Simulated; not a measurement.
Input

```yaml
crystal:
  lattice:
    - [-2.5121775927, 2.3276395596, 1.3838724714]
    - [2.3276395596, -2.5121775927, 1.3838724714]
    - [2.9445401402, 2.9445401402, -1.721854217]
  atoms:
    - { symbol: Ga, position: [0.9896551671, 0.0103448329, 0.0] }
    - { symbol: Ga, position: [0.7603448329, 0.2396551671, 0.5] }
hamiltonian:
  xc: pbesol
  pseudopotentials:
    kind: paw
    paw:
      Ga: "pseudopotentials/Ga.paw"
basis:
  ecutwfc: 420
  fft_grid_basis: typed
kpoints:
  mp_grid: { grid: [15, 15, 9], shift: [0, 0, 0] }
magnetization:
  spin_polarized: false
scf:
  occupations: { method: fermi_dirac, width: 0.1 }
  lower_state_search: "off"
output:
  stress: true
```

Output

```
Warning: the record states the generating functional pbe (its physics header spells it `PBE`), which answers neither for hamiltonian.xc's functional nor for the pbesol family's — results may be inconsistent (PPs are generated against a specific XC)
Engine: dft, aarch64-unknown-linux-gnu
Pseudopotentials: kind: paw
Pseudopotential: Ga, paw, valence charge 13, recommended cutoff 420 eV (normal) 
Functional definition: PBEsol
  exchange = pbesol_x
  correlation = pbesol_c
Crystal: 2 atoms, lattice volume = 37.905 Å³
Basis set: ecut = 420 eV, 753 PW (Γ)
Bands: 17, of which v1, the nominal top of the filled ones, is band 13 counted from 1 (12 counted from 0)
Symmetry: 4 space group operations
Space group: C2/c (ITA 15), of the structure as read, at distance tolerance 3.4e-5 Å
k-points: 544 of 2025
Non-local potential: Ga, projectors of the file, l = 0: 2, l = 1: 2, l = 2: 3, l = 3: 1
PAW form: soft (Blöchl's): semilocal exchange-correlation on the pseudo side does not see the compensation charge
PAW frozen core: Ga, regenerated for the run's functional, and the local potential with it (the file was generated under x = pbe(κ = 0.804, μ = 0.2195149727645171), c = pbe(β = 0.06672455060314922))
PAW one-centre angular grid: Ga, 590 points (default); XC on 64 Gauss nodes
Initial density: superposition of atomic densities (neutral atoms: chi_scale 0, normalization atom), corrected by the library's trained network
Initial wavefunctions: pseudopotential atomic-orbital guess
Functional: x = pbesol(κ = 0.804, μ = 0.12345679012345678), c = pbesol(β = 0.046)
SCF iter   1: F=—  HF=-7486.337640 eV  |F-HF|=—  |Δ(HF+E_count)|=         —  Δρ=2.36e-3  dr2=1.15e-3  ethr=1.77e-3  ⟨swp⟩=5.1  Hψ=42028  notcnv=0
SCF iter   2: F=—  HF=-7486.336539 eV  |F-HF|=—  |Δ(HF+E_count)|=   1.10e-3  Δρ=1.12e-3  dr2=3.14e-4  ethr=4.43e-6  ⟨swp⟩=2.0  Hψ=19510  notcnv=0
SCF iter   3: F=—  HF=-7486.336519 eV  |F-HF|=—  |Δ(HF+E_count)|=   2.00e-5  Δρ=5.59e-4  dr2=9.63e-5  ethr=1.21e-6  ⟨swp⟩=1.0  Hψ=9237  notcnv=0
SCF iter   4: F=—  HF=-7486.336499 eV  |F-HF|=—  |Δ(HF+E_count)|=   2.05e-5  Δρ=1.08e-4  dr2=3.59e-6  ethr=3.70e-7  ⟨swp⟩=2.4  Hψ=15422  notcnv=0
SCF iter   5: F=—  HF=-7486.336499 eV  |F-HF|=—  |Δ(HF+E_count)|=   6.91e-7  Δρ=2.09e-5  dr2=1.32e-7  ethr=1.38e-8  ⟨swp⟩=2.3  Hψ=16364  notcnv=0
SCF iter   6: F=-7486.336500 eV  HF=-7486.336500 eV  |F-HF|=9.72e-10  |Δ(HF+E_count)|=   1.10e-7  Δρ=4.99e-6  dr2=1.03e-8  ethr=3.85e-10  ⟨swp⟩=4.0  Hψ=32740  notcnv=0
SCF 1 converged in 6 iterations: F = -7486.336500 eV  dr2 = 1.03e-8
SCF converged after 6 iterations
Free energy (F): -7486.336500 eV
Harris-Foulkes:  -7486.336500 eV  (|F-HF|=9.72e-10)
Internal energy: -7486.311488 eV  (E = F + TS)
E sigma→0 (E₀):  -7486.323994 eV
Entropy (-TS):   -0.025012 eV (-12.506 meV/atom)
Fermi energy:    9.396577 eV
--- Per-component energies (eV) ---
  E_band       = -77.984685
  E_kinetic    = 229.934760
  E_local      = -3619.260221  (includes V_loc(G=0)·N_el)
  E_nonlocal   = 846.593892
  E_hartree    = 1696.355223
  E_xc         = -137.819874
  E_vxc        = -116.821867  (∫ρ·V_xc dr)
  E_paw        = -3892.301192  (= ΣΔE_a)
  E_vpaw       = -811.142758  (= ΣTr[D̂ρ^β])
  E_aug_tail   = -0.000221  (compensation charges beyond the density's cutoff)
  E_ewald      = -2611.539810
  E_core_change = 1.725956  (= ΣΔE_core)
  E_smearing   = -0.025012  (= −TS)
  E_closure    = -0.000000  (closes the sum)
  Σ components = -7486.336500   (vs F -7486.336500, Δ=0.00e0)
--- Stress (GPa, compression-positive) ---
       -1.846410      -0.071982       0.088638
       -0.071982      -1.846410       0.088638
        0.088638       0.088638      -2.320813
  P = ⅓ Tr σ = -2.0045 GPa (-20.045 kbar)
```

Time and hardware: the PBEsol equation of state behind this (2 atoms in its input) took 9.1 s (wall time) on 2 threads of Arm Neoverse V1. The host was shared with other jobs. The program was a development build.
